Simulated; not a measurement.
# LaSbAu: reading a single point

```xyz
9
Lattice="7.7922 -0.2395 0.1391 -4.1035 6.9547 -0.0512 0.0711 0.0108 4.2074" Properties=species:S:1:pos:R:3 pbc="T T T"
La    0.2097    6.7731    2.1166
La    1.8057    2.9682    2.0896
La    5.4374    3.6632    2.3586
Au    3.7363    6.6323    2.3420
Sb    1.8243    0.2486    0.0764
Sb    2.9998    4.8244    4.1773
Sb   -0.8727    1.5987    3.7819
Au   -0.0849    4.7002    3.9209
Au    3.9272    2.1066    0.1497
```

The numbers come from plane-wave PAW DFT: PBE, no spin polarisation, 420 eV, 3×3×4 (shifted by 0, 0.5, 0.5 steps) k points, fermi-dirac occupations (width 0.1 eV). Nothing was relaxed.

(1) Is it stable against the elements?

(2) What does the stress say?

(3) Is there a gap?

(4) How is the charge shared?

Origin: a cell with some sites substituted, so it need not be a known compound. Caveats: the k mesh is coarse if the cell is a metal; atoms or cell far from equilibrium; f levels without a U or exact exchange are poorly placed.

Answers

(1) -0.47 eV an atom against the elements' usual phases (free molecules for gases, crystals otherwise, with no correction for O₂ or N₂), so it is bound against them; other compounds may still compete. Relaxing would lower it.

(2) The pressure is 12.3 GPa (compression positive), so with the atoms held at these fractions the cell would first expand; the forces are large, so a full relaxation may end otherwise. The principal stresses 10.3, 13.0, 13.4 GPa differ, so its shape would change too.

(3) It is a metal, with about 6.1 states/eV a cell as the mean within 0.25 eV of the Fermi level, mostly La d (43 %) and Sb p (25 %).

(4) Bader charges in e: La +1.33 to +1.40, Sb -0.36 to -0.27, Au -1.27 to -0.75. In the mean La gives up most and Au takes most.

The run behind this (9 atoms in its input) needed 31 s on 2 threads (processor not recorded). The program was a development build.
